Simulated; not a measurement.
## A plane-wave run on Yb2SeF2

input.yaml

```yaml
crystal:
  lattice:
    - [1.950593, 3.378524, 0.0]
    - [-1.950593, 3.378524, 0.0]
    - [0.0, 0.0, 6.94662]
  atoms:
    - { symbol: Se, position: [0.0, 0.0, 0.0] }
    - { symbol: F, position: [0.3333, 0.3334, 0.62] }
    - { symbol: F, position: [0.6667, 0.6666, 0.38] }
    - { symbol: Yb, position: [0.3333, 0.3334, 0.29], spin: 1, spin_axis: [-0.57, 0.7188, -0.39802] }
    - { symbol: Yb, position: [0.6667, 0.6666, 0.71], spin: 1, spin_axis: [-0.33193, -0.76541, 0.55133] }
kpoints:
  mp_grid: { grid: [5, 5, 3], shift: [0.0, 0.0, 0.5] }
  band_path:
    path:
      - [0.0, 0.0, 0.0]
      - [3.2e-07, -0.5, 0.0]
      - [0.33333366, -0.33333333, 0.0]
      - [0.0, 0.0, 0.0]
      - [0.0, 0.0, 0.5]
      - [3.2e-07, -0.5, 0.5]
      - [0.33333366, -0.33333333, 0.5]
      - [0.0, 0.0, 0.5]
    npoints: 7
magnetization:
  noncollinear: true
  spin_orbit: false
scf:
  occupations: { method: fermi_dirac }
  lower_state_search: "off"
  max_iter: 200
hamiltonian:
  pseudopotentials: { kind: paw }
  xc: pbe
  hubbard:
    projectors: all-electron-ortho-atomic
    sites: [{ species: Yb, l: f, u_eff: 4.6 }]
basis:
  ecutwfc: 420
  fft_grid_basis: typed
output:
  forces: true
  stress: true
  eigenvalues: true
  bader: true
  populations: true
  elf: true
  write_potential: true
  volumetric_format: npy
  dos:
    e_range: [-12, 8]
    de: 0.05
    projected: { site_lists: { F: [F], Se: [Se], Yb: [Yb] } }
    method: { smearing: { sigma: 0.1, scheme: gaussian } }
checkpoint:
  read: saved_state
```

The saved state is an earlier solution for the same cell, perhaps on another mesh. The state carries no moments; the state need not be the lowest.

Output (shortened):

```
Magnetization: |M| = 0.0000 μB,  M = (+0.0000, +0.0000,  0.0000) μB
Absolute magnetization: 0.0000 μB (∫|m|, with the PAW one-centre terms)
  site 0: m = ( 0.0000, +0.0000, +0.0000) μB, |m| = 0.0000 μB  (R = 1.25 Å)
  site 1: m = ( 0.0000,  0.0000, +0.0000) μB, |m| = 0.0000 μB  (R = 0.95 Å)
  site 2: m = ( 0.0000, +0.0000,  0.0000) μB, |m| = 0.0000 μB  (R = 0.95 Å)
  site 3: m = (+0.0000,  0.0000, +0.0000) μB, |m| = 0.0000 μB  (R = 0.95 Å)
  site 4: m = (+0.0000, +0.0000,  0.0000) μB, |m| = 0.0000 μB  (R = 0.95 Å)
Free energy (F): -34684.0071 eV
Harris-Foulkes:  -34684.0071 eV  (|F-HF|=4.64e-9)
Internal energy: -34684.0043 eV  (E = F + TS)
E sigma→0 (E₀):  -34684.0057 eV
Entropy (-TS):   -0.0028 eV (-0.558 meV/atom)
Fermi energy:    12.4612 eV
--- Per-component energies (eV) ---
  E_band       = -250.8613
  E_kinetic    = 1243.1848
  E_local      = -15184.8936  (includes V_loc(G=0)·N_el)
  E_nonlocal   = 680.4779
  E_hartree    = 6746.1417
  E_xc         = -591.7178
  E_vxc        = -711.3826  (∫ρ·V_xc dr)
  E_hubbard    = 0.2457  (on-site DFT+U / exact-exchange correction)
  E_vhub       = -63.6611  (the Hubbard potential's part of the band-sum identity)
  E_paw        = -17037.5319  (= ΣΔE_a)
  E_vpaw       = 293.1278  (= ΣTr[D̂ρ^β])
  E_aug_tail   = 0.0036  (compensation charges beyond the density's cutoff)
  E_ewald      = -10539.9145
  E_smearing   = -0.0028  (= −TS)
--- Stress (GPa, compression-positive) ---
        7.8219       0.0063      -0.0029
        0.0063       7.8293       0.0017
       -0.0029       0.0017       2.0945
  P = ⅓ Tr σ = 5.9152 GPa (59.152 kbar)
--- Löwdin populations: 5 sites ---
  site symbol       q [e]
     0     Se     16.1950
     1      F      7.3329
     2      F      7.3329
     3     Yb     23.5314
     4     Yb     23.5314
  spilling = 0.0010 (of n_electrons = 78.0000)
```

Origin: a known structure type with other elements, at an estimated volume, so it need not be a known compound. Caveats: atoms or cell far from equilibrium.

The run behind this (5 atoms in its input) took 2.9 min of wall time on 2 threads (processor not recorded). The program was a development build.
